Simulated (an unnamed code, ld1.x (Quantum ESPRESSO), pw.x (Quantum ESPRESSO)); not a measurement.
From atom to crystal: TM potential for Ti (Z = 22)

```
Element                 : titanium
Generator               : ld1.x (Quantum ESPRESSO) 7.5
Type                    : norm-conserving Troullier–Martins (Kleinman–Bylander form)
Functional              : PBE
Relativity              : scalar-relativistic
Frozen core             : [Ar]
Valence charge          : 4
Reference configuration : 3d2 4s2 4p0
Partial waves           : 4p (bound, empty): rc 3.00 bohr; 3d (bound): rc 2.05 bohr; 4s (bound): rc 3.10 bohr
Local potential         : the s channel
Core correction         : none
```

Atomic tests: cutoffs needed: 50 Ry and 60 Ry (the cutoffs (Ry, on a coarse ladder) from which the occupation-weighted sum of valence levels, in a spherical-Bessel basis at the reference potential, stays within 10 and 1 mRy of its value at 400 Ry); ghost test: no extra level below or beside the all-electron valence levels (p, d, s, f tested) (spherical-Bessel basis up to 400 Ry, 20 bohr box); configuration tests: 1 of 7 tests not solved or not reliable.

Crystal test: bcc Ti in pw.x 7.5, no spin, 14³ k-points, Fermi–Dirac smearing 0.01 Ry, cutoffs 75/300 Ry. The reference is all-electron LAPW (unnamed code) with the same functional, mesh and smearing; V0 and B0 come from Birch–Murnaghan fits to the pressures at five volumes. Errors are pseudo minus all-electron; Δ is the rms difference of the E(V) curves that follow from these fits, minima aligned, over ±6 % about the mean V0. Mesh and smearing are coarse, so the numbers serve the comparison and aren't converged zero-temperature values; the lattice is a test structure that the element need not adopt.

```
V (Å³/atom)  P all-electron (GPa)  P pseudo (GPa)
     16.476                  6.10           16.13
     16.909                  3.01           12.33
     17.343                  0.23            8.91
     17.777                 -2.25            5.84
     18.210                 -4.47            3.08
```

All-electron: a0 = 3.264 Å (V0 = 17.38 Å³/atom), B0 = 104.1 GPa.

Pseudopotential: mean pressure error (GPa): +8.73. The pressure does not cross zero within the volumes sampled, so no fit is given. The largest radius (3.10 bohr) exceeds half the bond length (2.67 bohr), so the spheres overlap, which is one possible source of error among others. This is a poor potential for the solid. Atomic configuration tests: 1 of 7 tests not solved or not reliable.

Question: At the middle volume, how do free energy and pressure move when the wave cutoff is lowered (ecutrho kept at four times it)?

Answer:

| cutoff (Ry) | shift of F (meV/atom) | shift of P (GPa) |
| --- | --- | --- |
| 34 | +2659.9 | -84.06 |
| 45 | +292.3 | -17.61 |
| 60 | +4.2 | -0.58 |

The run at the middle volume (104 k-points, 8 iterations) took about 14 s on one core of a shared host (Neoverse-V1, 32 threads, 247 GiB, load 20).
